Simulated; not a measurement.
**Two-dimensional Cu₂C (1T layer)**

A guessed layer is relaxed in its plane on PAW files, symmetry kept. The start:

```xyz
3
Lattice="2.8288 0.0000 0.0000 -1.4144 2.4498 0.0000 0.0000 0.0000 22.0000" Properties=species:S:1:pos:R:3 pbc="T T T"
C     0.0000    0.0000   11.0000
Cu    0.0000    1.6332   12.2480
Cu    1.4144    0.8166    9.7520
```

Level of theory: DFT with PBE, scalar-relativistic, in the program; a Γ-centred 15×15×1 k mesh, Fermi–Dirac smearing of 0.02 eV, no spin polarisation. LAPW: all electrons, basis error target 1 meV/atom; PAW: frozen-core files, cutoff 420 eV.

The relaxation takes a 15×15×1 mesh and no images along the normal. Single points take 16 Å of vacuum and a dipole correction. Whether the layer is stable against distortions or other structures wasn't tested.

(1) What geometry does it relax to?

(2) What are its gap and its levels against the vacuum?

(3) How does its energy compare with the elements (C graphite, Cu fcc)?

(4) A field of 0.2 V/Å is applied along the normal, atoms held. What follows?

(5) Both vectors of the plane are scaled by 0.97, heights and fractions held. What does LAPW give?

Results:

(1) a = 2.971 Å, 2.057 Å between the outer atoms, shortest distance 2.000 Å. LAPW, relaxing on from there, ends at a = 2.971 Å. The cell:
```
C Cu
1.0
     2.97090    0.00000    0.00000
    -1.48545    2.57287    0.00000
     0.00000    0.00000   18.05690
C Cu
1 2
Direct
  0.00000 0.00000 0.50000
  0.33333 0.66667 0.55696
  0.66667 0.33333 0.44304
```

(2) LAPW: no gap, work function 4.19 eV. PAW: no gap, work function 4.20 eV.

(3) It lies at +1.282 eV/atom by LAPW and +1.283 eV/atom by PAW. PBE lacks dispersion, which leaves layered or molecular solids underbound, be they references or the compound itself.

(4) LAPW finds an induced dipole of 0.0443 e·Å a cell (PAW 0.0444), that is 5.24 Å for 4πα over the area, against 2.06 Å between the outer atoms; the gap is zero (PAW zero).

(5) The energy rises by 23.7 meV/atom, the mean stress in the plane is 5.2 N/m (positive in compression), and the sheet is: no gap, work function 4.41 eV. Read as harmonic, ΔE/(A·ε²) = C11 + C12 ≈ 170 N/m with the atoms clamped, a rough figure, since a strain of this size isn't harmonic.

Time and hardware: 8 timed runs behind this (inputs of 3 atoms) took 10 to 75 s of wall time each (median 58 s), on one thread of Intel Xeon 6975P-C (Granite Rapids). Launch command: `dft run input.yaml --threads 1 --pin off --max-ram 3584MiB --backend cpu --events-out ev --progress --plain --runs-dir out`. The hosts were shared, and the program was a development build.
